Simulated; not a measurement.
**Phonon spectrum of TeF₄**

The calculation used DFT PBE, scalar-relativistic, plane waves, PAW. Plane waves to 420 eV; Γ-centred k mesh 6×6×6; fixed occupations. No spin polarisation. Phonons by linear response, acoustic sum rule imposed.

The cell, relaxed at this level:
```
CELL_PARAMETERS angstrom
4.87627 0.00000 0.00000
0.00000 4.87627 0.00000
0.00000 0.00000 4.87627
ATOMIC_POSITIONS crystal
Te 0.00000 0.00000 0.00000
F 0.23365 0.76635 0.76635
F 0.76635 0.23365 0.76635
F 0.76635 0.76635 0.23365
F 0.23365 0.23365 0.23365
```

The cell was found from a structure generator's guess, not taken from experiment. Spin–orbit coupling is left out, which matters for heavy elements. No dispersion correction is applied, so modes and constants that involve weak contacts between layers, chains or molecules come out too soft.

Force constants from linear response on a 2×2×2 q mesh.

(1) Is the structure dynamically stable on the q mesh?

(2) Give the frequencies (cm⁻¹) at the zone-boundary points of high symmetry (interpolated where a point lies off the q mesh).

Answers

(1) No: at q = (0.000, 0.000, 0.000) a mode is imaginary, 132i cm⁻¹.

(2)
```json
{"point": "X", "q": "0.000 0.500 0.000", "frequencies": "123i 123i 118i 18 18 22 35 35 72 123 127 484 484 544 548"}
{"point": "M", "q": "0.500 0.500 0.000", "frequencies": "111i 111i 90i 30i 26 26 30 54 54 88 118 497 511 511 549"}
{"point": "R", "q": "0.500 0.500 0.500", "frequencies": "82i 82i 82i ≈0 ≈0 ≈0 40 40 40 83 83 503 503 503 551"}
```

The PBE phonon run behind this took 2.9 min on one thread of Intel Xeon 6975P-C (Granite Rapids), with a peak memory of 1.1 GiB. Command: `dft run input.yaml --threads 1 --pin off --max-ram 2560MiB --backend cpu --events-out ev --progress --plain --runs-dir out`. The host was shared, so the time is rough. The program was a development build.
